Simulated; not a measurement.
Computed with an electronic-structure code, DFT PBE, scalar-relativistic, plane waves, PAW. All cells share a 420 eV cutoff and Γ-centred k meshes spaced at most about 0.3 Å⁻¹ (about 0.25 or finer for metals, 2π included). No spin polarisation in the final relaxations.

These are static total energies at zero pressure.

Two relaxed structures of TiAsSe:

A.

```yaml
crystal:
  lattice:
    - [4.22923, 0.00000, 0.00000]
    - [-2.11462, 3.66262, 0.00000]
    - [0.00000, 0.00000, 10.15148]
  atoms:
    - { symbol: Ti, position: [0.33333, 0.66667, 0.50000] }
    - { symbol: Ti, position: [0.66667, 0.33333, 0.50000] }
    - { symbol: As, position: [0.00000, 0.00000, 0.63833] }
    - { symbol: As, position: [0.00000, 0.00000, 0.36167] }
    - { symbol: Se, position: [0.00000, 0.00000, 0.87341] }
    - { symbol: Se, position: [0.00000, 0.00000, 0.12659] }
```

B.

```yaml
crystal:
  lattice:
    - [4.50759, 0.00000, 0.00000]
    - [-2.25379, 3.90368, 0.00000]
    - [0.00000, 0.00000, 10.08295]
  atoms:
    - { symbol: Ti, position: [0.33333, 0.66667, 0.00000] }
    - { symbol: Ti, position: [0.66667, 0.33333, 0.00000] }
    - { symbol: As, position: [0.00000, 0.00000, 0.00000] }
    - { symbol: As, position: [0.00000, 0.00000, 0.50000] }
    - { symbol: Se, position: [0.00000, 0.00000, 0.73412] }
    - { symbol: Se, position: [0.00000, 0.00000, 0.26588] }
```

Task: Which form is favoured at zero pressure, and by what margin per atom?

Result: A is lower, by 0.33 eV/atom. A has space group P6/mmm (No. 191), 26.2 Å³/atom and no gap on its mesh; B has space group P6/mmm (No. 191), 29.6 Å³/atom and no gap. Counting As or Se atoms around Ti (for each partner element, those within 1.25 times its shortest distance or 1.15 times the sum of covalent radii, where it is the nearest in units of that sum or under 1.3), A has Ti 6 and B has Ti 3. A holds Se–Se pairs (shortest 2.57 Å); in B the shortest Se–Se distance is 4.51 Å. The denser one is the lower, and pressure would at first widen the difference. Even the lower one lies +0.16 eV/atom against the reference forms of the elements (uncorrected), so neither is stable at this level. In A, Ti is surrounded by 3 Ti at 2.44 Å and 6 As at 2.82 Å; As is surrounded by 1 Se at 2.39 Å, 1 As at 2.81 Å and 6 Ti at 2.82 Å; around Se lie 1 As at 2.39 Å and 1 Se at 2.57 Å. In B, around Ti lie 3 As at 2.60 Å and 3 Ti at 2.60 Å; As on its first site is surrounded by 6 Ti at 2.60 Å and 2 Se at 2.68 Å; Se is surrounded by 1 As at 2.36 Å and 1 As at 2.68 Å; 1 more site not described. Both come from invented guesses. A third cell relaxed alike, in Pmmn, lies 0.68 eV/atom below the lower of the two.

Cells relaxed within their symmetry can be saddle points.

Cost: 3 of the runs behind this (PBE cell relaxation; inputs of 6 atoms) needed 5.7 to 8.8 min of wall time each, on one thread of Intel Xeon at 2.5 GHz (Skylake/Cascade Lake). Launch command: `dft run input.yaml --threads 1 --pin off --max-ram 2560MiB --backend cpu --events-out ev --progress --plain --runs-dir out`. The hosts were shared with other jobs. The program was a development build.
